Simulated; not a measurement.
Runs of the program on TiI2. All rows change the cell; the cell of one of them follows. Symmetry: R-3m, No. 166, trigonal system. Conventional cell: a = 4.496 Å, b = 4.496 Å, c = 20.390 Å, α = 90.00°, β = 90.00°, γ = 120.00°. Ti (site symmetry -3m) is surrounded by 6 I at 3.08 Å. Around I (site symmetry 3m) lie 3 Ti at 3.08 Å. The cell was built by a generator and needn't be a form met in nature.

| level | spin | U | k mesh | gap on the mesh (eV) | pressure (GPa) | moment (μB) | largest force (eV/Å) |
| --- | --- | --- | --- | --- | --- | --- | --- |
| PBE+U | collinear, ferrimagnetic start | Ti d U = 7 eV | 5 × 5 × 5 | 3.44 | 0.0 | 0.00 | 0.09 |
| LDA+U | collinear, ferrimagnetic start | Ti d U = 6 eV | 3 × 4 × 5 | 3.16 | -3.2 | 0.00 | (b) |
| PBE+U | collinear, antiferromagnetic start | Ti d U = 6 eV | 3 × 4 × 5 | 3.43 | -0.5 | 0.00 | (a) |
| PBE+U | collinear, antiferromagnetic start | Ti d U = 7 eV | 5 × 5 × 5 | 3.44 | 0.0 | 0.00 | 0.09 |

Alike in all rows: task single point; potentials or basis built-in PAW; cell another cell of the same crystal, with 6 atoms; cutoff (eV) 420; smearing gaussian 0.05 eV.

**Question.** Estimate the missing entries.

**Answer.** (a) 0.16; (b) 0.42.

Caveats: the magnetic or orbital state may not be the lowest; odd divisions of the mesh miss points on the zone boundary, where band edges often lie, so the gap on the mesh can be too wide; spin-orbit coupling is left out, which moves the levels of the heavy elements; the PAW data sets come from PBE, with cores solved anew for the run's functional, which leaves a small shift of forces and pressure (some runs).

A k mesh can miss the band edges, and the runs leave out spin-orbit coupling on I.

Wall times with 6 atoms in the input: PBE+U single point (3 runs), 45 s to 2.6 min each; LDA+U single point, 2.4 min. They ran on 2 threads of Intel Xeon Platinum 8488C (Sapphire Rapids). Launch command: `dft run input.yaml --threads 2 --pin off --max-ram 5632MiB --backend cpu --events-out ev --progress --plain --runs-dir out`. This isn't a like-for-like benchmark. The hosts were shared with other jobs. The program was a development build.
